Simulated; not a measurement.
An input:

```yaml
crystal:
  lattice:
    - [2.6300648279, 0.0, 0.0]
    - [-1.3150324139, 2.2777029545, 0.0]
    - [0.0, 0.0, 4.2403691389]
  atoms:
    - { symbol: Co, position: [0.3333333333, 0.6666666667, 0.25], spin: 1.677 }
    - { symbol: Co, position: [0.6666666667, 0.3333333333, 0.75], spin: 1.677 }
hamiltonian:
  xc: blyp
  pseudopotentials:
    kind: paw
    paw:
      Co: "pseudopotentials/Co.paw"
basis:
  ecutwfc: 420
  fft_grid_basis: typed
kpoints:
  mp_grid: { grid: [23, 23, 13], shift: [0, 0, 0] }
magnetization:
  spin_polarized: true
scf:
  occupations: { method: fermi_dirac, width: 0.05 }
output:
  stress: true
```

Terminal output

```
Engine: dft, x86_64-unknown-linux-gnu
Pseudopotentials: kind: paw
Pseudopotential: Co, paw, valence charge 17, recommended cutoff 420 eV (normal) 
Functional definition: BLYP
  parameter beta = 0.0042
  parameter a = 0.04918
  parameter b = 0.132
  parameter c = 0.2533
  parameter d = 0.349
  exchange = b88_x(beta = beta)
  correlation = lyp_c(a = a, b = b, c = c, d = d)
Crystal: 2 atoms, lattice volume = 25.402 Å³
Basis set: ecut = 420 eV, 525 PW (Γ), exchange–correlation on 36×36×60 points (8 copies of the dense FFT grid, shifted against one another)
Bands: 23, of which v1, the nominal top of the filled ones, is band 17 counted from 1 (16 counted from 0)
Symmetry: 24 space group operations
Space group: P63/mmc (ITA 194), of the structure as read, at distance tolerance 2.9e-5 Å
Magnetic group: BNS 194.263 (UNI 1493), of the structure as read, at distance tolerance 2.9e-5 Å
k-points: 392 of 6877
Non-local potential: Co, projectors of the file, l = 0: 3, l = 1: 2, l = 2: 3, l = 3: 1
PAW form: soft (Blöchl's): semilocal exchange-correlation on the pseudo side does not see the compensation charge
PAW frozen core: Co, regenerated for the run's functional, and the local potential with it (the file was generated under x = pbe(κ = 0.804, μ = 0.2195149727645171), c = pbe(β = 0.06672455060314922))
PAW one-centre angular grid: Co, 590 points (default); XC on 64 Gauss nodes
Initial density: superposition of atomic densities (chi_scale 0.1, normalization cell)
Starting moments: Σ|m| = 3.354 μB on 2 of 2 sites
Initial wavefunctions: pseudopotential atomic-orbital guess
Functional: x = b88, c = lyp
iter 1 solved again at ethr=2.15e-3 eV; its pass at ethr=3.10e-3 eV (dr2=7.32e-1 eV) is discarded
SCF iter   1: F=—  HF=-10267.265876 eV  |F-HF|=—  |Δ(HF+E_count)|=         —  Δρ=9.78e-2 (↑2.70e-2 ↓9.78e-2)  dr2=7.30e-1  dr2_m=8.97e-1  M=3.642 μB ∫|m|=3.838 μB  β_m=0.30  ethr=2.15e-3  ⟨swp⟩=1.0  Hψ=93087  notcnv=0
Mixer restart at iter 1: flushing history
SCF iter   2: F=—  HF=-10267.212931 eV  |F-HF|=—  |Δ(HF+E_count)|=   5.29e-2  Δρ=4.77e-2 (↑4.08e-2 ↓4.77e-2)  dr2=1.74e-2  dr2_m=4.53e-1  M=3.591 μB ∫|m|=3.828 μB  β_m=0.47  ethr=2.15e-3  ⟨swp⟩=2.0  Hψ=25638  notcnv=0
SCF iter   3: F=—  HF=-10268.147925 eV  |F-HF|=—  |Δ(HF+E_count)|=   9.35e-1  Δρ=2.47e-2 (↑2.16e-3 ↓2.47e-2)  dr2=7.97e-2  dr2_m=3.42e-2  M=3.488 μB ∫|m|=3.797 μB  β_m=0.46  ethr=5.11e-5  ⟨swp⟩=2.5  Hψ=43927  notcnv=0  defer=6
SCF iter   4: F=—  HF=-10268.303404 eV  |F-HF|=—  |Δ(HF+E_count)|=   1.55e-1  Δρ=7.40e-3 (↑7.40e-3 ↓7.11e-3)  dr2=3.25e-2  dr2_m=5.75e-4  M=3.440 μB ∫|m|=3.778 μB  β_m=0.73  ethr=5.11e-5  ⟨swp⟩=2.3  Hψ=38225  notcnv=0  defer=221
SCF iter   5: F=—  HF=-10268.373282 eV  |F-HF|=—  |Δ(HF+E_count)|=   6.99e-2  Δρ=6.73e-4 (↑6.73e-4 ↓6.56e-4)  dr2=4.96e-5  dr2_m=8.84e-5  M=3.408 μB ∫|m|=3.754 μB  β_m=0.69  ethr=5.11e-5  ⟨swp⟩=2.0  Hψ=37381  notcnv=0  defer=205
SCF iter   6: F=—  HF=-10268.376121 eV  |F-HF|=—  |Δ(HF+E_count)|=   2.84e-3  Δρ=1.05e-3 (↑5.09e-4 ↓1.05e-3)  dr2=3.43e-4  dr2_m=5.18e-5  M=3.399 μB ∫|m|=3.749 μB  β_m=0.69  ethr=1.46e-7  ⟨swp⟩=2.0  Hψ=33707  notcnv=0  defer=205
SCF iter   7: F=—  HF=-10268.376879 eV  |F-HF|=—  |Δ(HF+E_count)|=   7.58e-4  Δρ=8.64e-5 (↑8.64e-5 ↓8.17e-5)  dr2=2.73e-6  dr2_m=9.85e-7  M=3.395 μB ∫|m|=3.747 μB  β_m=0.84  ethr=1.46e-7  ⟨swp⟩=2.0  Hψ=31809  notcnv=0  defer=210
SCF iter   8: F=—  HF=-10268.376919 eV  |F-HF|=—  |Δ(HF+E_count)|=   3.99e-5  Δρ=4.26e-5 (↑1.95e-5 ↓4.26e-5)  dr2=5.17e-7  dr2_m=1.03e-7  M=3.393 μB ∫|m|=3.746 μB  β_m=0.91  ethr=8.02e-9  ⟨swp⟩=2.2  Hψ=30450  notcnv=0  defer=210
SCF iter   9: F=—  HF=-10268.376921 eV  |F-HF|=—  |Δ(HF+E_count)|=   1.55e-6  Δρ=5.16e-6 (↑2.20e-6 ↓5.16e-6)  dr2=9.10e-9  dr2_m=1.03e-9  M=3.393 μB ∫|m|=3.746 μB  β_m=0.94  ethr=1.52e-9  ⟨swp⟩=2.7  Hψ=31531  notcnv=0  defer=210
SCF iter  10: F=-10268.376921 eV  HF=-10268.376921 eV  |F-HF|=2.91e-10  |Δ(HF+E_count)|=   1.65e-8  Δρ=1.17e-6 (↑3.34e-7 ↓1.17e-6)  dr2=3.86e-10  dr2_m=4.54e-11  M=3.393 μB ∫|m|=3.746 μB  ethr=2.68e-11  ⟨swp⟩=1.7  Hψ=53289  notcnv=0
SCF 1 converged in 10 iterations: F = -10268.376921 eV  dr2 = 3.86e-10
SCF converged after 10 iterations
Magnetization: 3.3932 μB (18.6966 up, 15.3034 down)
Absolute magnetization: 3.7469 μB (∫|ρ↑−ρ↓|, with the PAW one-centre terms)
Spin contamination: 0.0684 ħ² per cell (⟨S²⟩ above its minimum at these occupations)
Per-site moments (μB) at R_I (Å): [(1.7764282202423036, 1.0757419200869458), (1.776428220242304, 1.0757419200869458)]
Free energy (F): -10268.376921 eV
Harris-Foulkes:  -10268.376921 eV  (|F-HF|=2.91e-10)
Internal energy: -10268.358970 eV  (E = F + TS)
E sigma→0 (E₀):  -10268.367945 eV
Entropy (-TS):   -0.017951 eV (-8.976 meV/atom)
Fermi energy:    15.852912 eV
--- Per-component energies (eV) ---
  E_band       = -575.251786
  E_kinetic    = 900.631983
  E_local      = -6118.594074  (includes V_loc(G=0)·N_el)
  E_nonlocal   = 908.978136
  E_hartree    = 2556.482241
  E_xc         = -311.935999
  E_vxc        = -400.965170  (∫ρ·V_xc dr)
  E_paw        = -3052.669325  (= ΣΔE_a)
  E_vpaw       = -978.265254  (= ΣTr[D̂ρ^β])
  E_aug_tail   = 0.000109  (compensation charges beyond the density's cutoff)
  E_ewald      = -5151.266222
  E_core_change = 0.014181  (= ΣΔE_core)
  E_smearing   = -0.017951  (= −TS)
  E_closure    = -0.000000  (closes the sum)
  Σ components = -10268.376921   (vs F -10268.376921, Δ=0.00e0)
--- Stress (GPa, compression-positive) ---
      -16.040546       0.000000       0.000000
        0.000000     -16.040546       0.000000
        0.000000       0.000000     -15.734674
  P = ⅓ Tr σ = -15.9386 GPa (-159.386 kbar)
```

The BLYP equation of state behind this (2 atoms in its input) took 6 s on 4 threads (processor not recorded). The program was a development build.
